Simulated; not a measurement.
The calculation used DFT PBE, scalar-relativistic, plane waves, PAW. All cells share a 420 eV cutoff and Γ-centred k meshes spaced at most about 0.3 Å⁻¹ (about 0.25 or finer for metals, 2π included). Spin is collinear in cells that carry moments; the others ran without spin or lost their moments.

Each guess is relaxed in cell and atoms at zero pressure, on a coarse mesh first where it starts far from rest and then on a converged one. The steps can't lower the symmetry of the start, but it can rise. Energies are static (0 K, no zero-point motion).

Two unrelaxed guesses for Li3SnRu:

A.

```cif
data_structure
_symmetry_space_group_name_H-M 'P-42_1m'
_symmetry_Int_Tables_number 113
_cell_length_a 5.6513
_cell_length_b 5.6513
_cell_length_c 4.0449
_cell_angle_alpha 90.000
_cell_angle_beta 90.000
_cell_angle_gamma 90.000
_cell_volume 129.18
loop_
_atom_site_label
_atom_site_type_symbol
_atom_site_symmetry_multiplicity
_atom_site_Wyckoff_symbol
_atom_site_fract_x
_atom_site_fract_y
_atom_site_fract_z
_atom_site_occupancy
Li1 Li 4 e 0.72015 0.77985 0.04905 1
Li2 Li 2 c 0.50000 0.00000 0.49210 1
Sn1 Sn 2 c 0.50000 0.00000 0.96718 1
Ru1 Ru 2 b 0.00000 0.00000 0.50000 1
```

B.

```cif
data_structure
_symmetry_space_group_name_H-M 'P4/mmm'
_symmetry_Int_Tables_number 123
_cell_length_a 4.2265
_cell_length_b 4.2265
_cell_length_c 8.7130
_cell_angle_alpha 90.000
_cell_angle_beta 90.000
_cell_angle_gamma 90.000
_cell_volume 155.65
loop_
_atom_site_label
_atom_site_type_symbol
_atom_site_symmetry_multiplicity
_atom_site_Wyckoff_symbol
_atom_site_fract_x
_atom_site_fract_y
_atom_site_fract_z
_atom_site_occupancy
Li1 Li 2 f 0.50000 0.00000 0.00000 1
Li2 Li 2 e 0.50000 0.00000 0.50000 1
Li3 Li 2 h 0.50000 0.50000 0.77576 1
Sn1 Sn 1 c 0.50000 0.50000 0.00000 1
Sn2 Sn 1 d 0.50000 0.50000 0.50000 1
Ru1 Ru 2 g 0.00000 0.00000 0.74723 1
```

Question: Where do they end, and which end is lower?

Answer: A ends lower, by 0.57 eV/atom. A: P-42_1m at 12.9 Å³/atom → P4/nmm at 15.7 Å³/atom; B: P4/mmm at 15.6 Å³/atom → P4/mmm at 27.5 Å³/atom. Counting all near atoms (those within 1.25 times the shortest distance at each site; a plus sign parts nearer from farther groups; a slash parts the counts of unlike sites), the end of A has Li 8/9, Sn 9, Ru 8 and the end of B has Li 2/6, Sn 6, Ru 1+4. End of A. Conventional cell: a = 4.866 Å, c = 6.646 Å. Li on a site of symmetry 2/m is surrounded by 4 Li at 2.43 Å, 2 Li at 2.66 Å and 2 Sn at 2.68 Å; Sn has 5 Li at 2.55–2.68 Å and 4 Ru at 2.74 Å; around Ru lie 4 Sn at 2.74 Å and 4 Li at 2.75 Å; 1 more site not described. End of B. Conventional cell: a = 5.070 Å, c = 10.689 Å. Li on a site of symmetry mmm has 2 Sn at 2.54 Å; around Sn on its first site lie 6 Li at 2.54–2.64 Å; Ru has 1 Ru at 2.22 Å and 4 Li at 2.77 Å; 3 more sites not described.

Ends held by symmetry can be saddle points. Even the lowest of the cells shown lies +0.06 eV/atom against the elements. The magnetic state reached may not be the lowest. Some candidate types were left out of the draw beforehand, so a known form may be missing.
